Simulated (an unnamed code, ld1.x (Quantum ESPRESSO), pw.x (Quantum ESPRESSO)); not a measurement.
## Equation-of-state test of one TM potential (hafnium (Hf))

Hf (Z = 72), norm-conserving Troullier–Martins (Kleinman–Bylander form), made with ld1.x (Quantum ESPRESSO) 7.5 (PBE, scalar-relativistic). Core [Xe] 4f14, reference 5d2 6s2 6p0. Waves: 6p (bound, empty): rc 3.35 bohr; 5d (bound): rc 3.00 bohr; 6s (bound): rc 2.60 bohr. Local part: the s channel. Core correction: a·sin(br)/r model core inside 1.50 bohr.

Atomic tests: cutoffs needed: 18 Ry and 25 Ry (the cutoffs (Ry, on a coarse ladder) from which the occupation-weighted sum of valence levels, in a spherical-Bessel basis at the reference potential, stays within 10 and 1 mRy of its value at 400 Ry); ghost test: no extra level below or beside the all-electron valence levels (p, d, s, f tested) (spherical-Bessel basis up to 400 Ry, 20 bohr box); largest excitation error: -274 meV (all-electron minus pseudo) for 5d1 6s0 6p0, out of 7 test configurations.

Crystal test: bcc Hf in pw.x 7.5, no spin, 13³ k-points, Fermi–Dirac smearing 0.01 Ry, cutoffs 50/200 Ry. The lattice is a test structure that the element need not adopt, and mesh and smearing are coarse.

pw.x input:

```
&control
  calculation='scf', prefix='x', pseudo_dir='./', outdir='./tmp', tstress=.true., disk_io='low'
/
&system
  ibrav=0, nat=1, ntyp=1, ecutwfc=50, ecutrho=200, nbnd=9,
  occupations='smearing', smearing='fd', degauss=0.01
/
&electrons
  conv_thr=1e-09, mixing_beta=0.4, electron_maxstep=70
/
ATOMIC_SPECIES
Hf 1.0 Hf.UPF
CELL_PARAMETERS angstrom
  -1.77512067 1.77512067 1.77512067
  1.77512067 -1.77512067 1.77512067
  1.77512067 1.77512067 -1.77512067
ATOMIC_POSITIONS crystal
Hf 0.0000 0.0000 0.0000
K_POINTS automatic
13 13 13 0 0 0
```

```bash
pw.x < Hf.scf.in > Hf.scf.out
```

**Question.** How does the run end?

**Answer.** It converges; the pressure is 1.61 GPa against 0.21 GPa from all-electron LAPW. The largest radius (3.35 bohr) exceeds half the bond length (2.90 bohr), so the spheres overlap, which is one possible source of error among others. The log shows:

```
     lattice parameter (alat)  =       5.8102  a.u.
     unit-cell volume          =     150.9872 (a.u.)^3
     number of electrons       =         4.00
     number of Kohn-Sham states=            9
     kinetic-energy cutoff     =      50.0000  Ry
     charge density cutoff     =     200.0000  Ry
     scf convergence threshold =      1.0E-09
     Exchange-correlation= PBE
     number of k points=    84  Fermi-Dirac smearing, width (Ry)=  0.0100
     iteration #  1     ecut=    50.00 Ry     beta= 0.40
     total energy              =     -19.36235166 Ry
     estimated scf accuracy    <       0.01511786 Ry
     iteration #  2     ecut=    50.00 Ry     beta= 0.40
     total energy              =     -19.36113243 Ry
     estimated scf accuracy    <       0.00340068 Ry
     iteration #  3     ecut=    50.00 Ry     beta= 0.40
     total energy              =     -19.36159161 Ry
     estimated scf accuracy    <       0.00001493 Ry
     iteration #  4     ecut=    50.00 Ry     beta= 0.40
     total energy              =     -19.36159375 Ry
     estimated scf accuracy    <       0.00001259 Ry
     iteration #  5     ecut=    50.00 Ry     beta= 0.40
     total energy              =     -19.36159522 Ry
     estimated scf accuracy    <          1.0E-08 Ry
     iteration #  6     ecut=    50.00 Ry     beta= 0.40
     total energy              =     -19.36159523 Ry
     estimated scf accuracy    <       0.00000003 Ry
     iteration #  7     ecut=    50.00 Ry     beta= 0.40
     the Fermi energy is     8.6728 ev
!    total energy              =     -19.36159523 Ry
     estimated scf accuracy    <          4.3E-10 Ry
     smearing contrib. (-TS)   =      -0.00863959 Ry
     The total energy is F=E-TS. E is the sum of the following terms:
     one-electron contribution =       5.47647777 Ry
     hartree contribution      =       0.00580223 Ry
     xc contribution           =     -16.15616630 Ry
     ewald contribution        =      -8.67906934 Ry
     convergence has been achieved in   7 iterations
          total   stress  (Ry/bohr**3)                   (kbar)     P=       16.09
```

Cost: one of the runs behind this needed 2.7 s on one thread of Arm Neoverse V1. The machine was shared, so the time is rough.
